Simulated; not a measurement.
**Calculated ⁵⁷Fe Mössbauer parameters for FePO4**

Cell: a refined structure from the COD whose atoms were relaxed with PBE, the cell held.

```cif
data_structure
_symmetry_space_group_name_H-M 'P 1'
_symmetry_Int_Tables_number 1
_cell_length_a 5.0270
_cell_length_b 5.0270
_cell_length_c 11.2340
_cell_angle_alpha 90.000
_cell_angle_beta 90.000
_cell_angle_gamma 120.000
_cell_volume 245.86
loop_
_atom_site_label
_atom_site_type_symbol
_atom_site_fract_x
_atom_site_fract_y
_atom_site_fract_z
_atom_site_occupancy
Fe1 Fe 0.45295 0.00000 0.33333 1
Fe2 Fe 0.00000 0.45295 0.66667 1
Fe3 Fe 0.54705 0.54705 0.00000 1
P4 P 0.45125 0.00000 0.83333 1
P5 P 0.00000 0.45125 0.16667 1
P6 P 0.54875 0.54875 0.50000 1
O7 O 0.41344 0.32428 0.39340 1
O8 O 0.67572 0.08916 0.72673 1
O9 O 0.91084 0.58656 0.06007 1
O10 O 0.32428 0.41344 0.60660 1
O11 O 0.08916 0.67572 0.27327 1
O12 O 0.58656 0.91084 0.93993 1
O13 O 0.40526 0.26990 0.87163 1
O14 O 0.73010 0.13536 0.20496 1
O15 O 0.86464 0.59474 0.53829 1
O16 O 0.26990 0.40526 0.12837 1
O17 O 0.13536 0.73010 0.79504 1
O18 O 0.59474 0.86464 0.46171 1
```

Atom numbers follow the list; atoms alike are taken as one site, whose name carries the number of the first.

All values are calculated (DFT, PBE+U (U = 4.0 eV on Fe d), plane waves and PAW, scalar-relativistic, collinear spin, 420 eV cutoff, Γ-centred 6×6×2 k-points, Fermi–Dirac smearing 0.02 eV), not measured. Start moments as typed (μB): 5 5 -5 0 0 0 0 0 0 0 0 0 0 0 0 0 0 0 by atom. The program fits them to the shells of the files, so those used differ somewhat.

Isomer shifts (against α-Fe) follow from the electron density at the nucleus, δ = α(ρ − ρ₀), with α = -0.366 mm s⁻¹ a₀³ and ρ₀ = 14904.00 a₀⁻³ from a line fitted to 10 measured compounds at this level of theory (rms miss 0.11 mm/s). ΔE_Q = ½eQV_zz(1 + η²/3)^½ with Q = 0.160 b for the 14.4 keV state. B_c is the Fermi-contact field along the atom's own moment; orbital and dipolar fields are not included.

Question: Give the isomer shift and quadrupole splitting and contact field of each Fe site.

Answer: 

```json
{"site": "Fe1", "atoms": "1, 2", "first shell": "4 O at 1.86–1.88 Å", "ρ − ρ₀ (a₀⁻³)": "-0.76", "δ (mm/s)": "0.28", "ΔE_Q (mm/s)": "0.52", "η": "0.33", "|m| (μB)": "3.76", "B_c (T)": "-31.5"}
{"site": "Fe3", "atoms": "3", "first shell": "4 O at 1.86–1.88 Å", "ρ − ρ₀ (a₀⁻³)": "-0.77", "δ (mm/s)": "0.28", "ΔE_Q (mm/s)": "0.52", "η": "0.31", "|m| (μB)": "3.76", "B_c (T)": "-31.8"}
```

The shifts of Fe1, Fe3 are typical of high-spin Fe(III).

With these PAW files V_zz is typically within 2 to 3 % of all-electron values, but misses above 10 % occur on Fe. The magnetic order is the one that the run reached from its start moments, not necessarily the measured one. Semilocal functionals underestimate the core's spin polarisation, so contact fields of ionic iron come out too small in magnitude.

The run took 1.8 min of wall time (6.3 min of CPU time) and 1.5 GiB at its peak, on 4 threads of Intel Xeon Platinum 8259CL CPU @ 2.50GHz (Skylake/Cascade Lake) (x86_64; 48 cores open to the job, memory cap 10.0 GiB, no GPU), a shared host with a load of 0.5 a core.
